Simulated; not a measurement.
The elements of this relaxed trial crystal are hidden behind letters.

```
lattice vectors (Å)
   5.4092    0.0000    0.0000
   0.0000    5.4092    0.0000
   0.0000    0.0000    5.3328
fractional positions
X 0.2543 0.2543 0.2527
X 0.7457 0.7457 0.2527
X 0.7457 0.2543 0.7473
X 0.2543 0.7457 0.7473
Z 0.0000 0.0000 0.0000
Z 0.0000 0.0000 0.5000
Z 0.5000 0.5000 0.0000
```

Theory: DFT PBE, scalar-relativistic, plane waves, PAW. Settings of the last relaxation (7-atom cell): 420 eV, 6×6×6 k points, Gaussian smearing of 0.10 eV, no spin polarisation.

```
Space group                              : P-42m (No. 111)
Conventional cell                        : a = 5.409 Å, c = 5.333 Å
Volume per atom                          : 22.29 Å³
Density                                  : 4.39 g/cm³
Energy over the elements                 : −2.18 eV/atom
Gap on the 6×6×6 mesh of the 7-atom cell : 0 eV (a metal)
```

Energies are uncorrected and count from the elements' standard states at the same level.

Q: X is a d-block element of period 5 and Z is a p-block element of period 2. Which elements are they?

A: X = Y, Z = F, so the formula is Y4F3. Density times volume gives a mean mass of 4.39 × 22.29/1.6605 = 58.9 u per atom, and this set has 58.9 u. Around Y lie 3 F at 2.31–2.37 Å; F on its first site has 4 Y at 2.37 Å and 2 F at 2.67 Å; around F on its second site lie 4 Y at 2.35 Å and 2 F at 2.67 Å; 1 more site not described. Other sets within the hints have nearly the same mass, so mass alone doesn't settle it; this one was computed.

An odd number of electrons in the primitive cell allows no gap without spin; a larger cell or a magnetic state could open one. A later test with randomly moved atoms came back to the same energy, though modes that don't fit the test's cell weren't probed.

Wall-clock times with 7 atoms in the input, where recorded: PBE single point (2 runs), 49 to 58 s each; PBE cell relaxation (2 runs), 29 to 80 s each. They ran on one thread of Intel Xeon at 2.7 GHz. Launch command: `dft run input.yaml --threads 1 --pin off --max-ram 2560MiB --backend cpu --events-out ev --progress --plain --runs-dir out`. The times give a sense of scale, and aren't a controlled comparison. The hosts were shared, and the program was a development build.
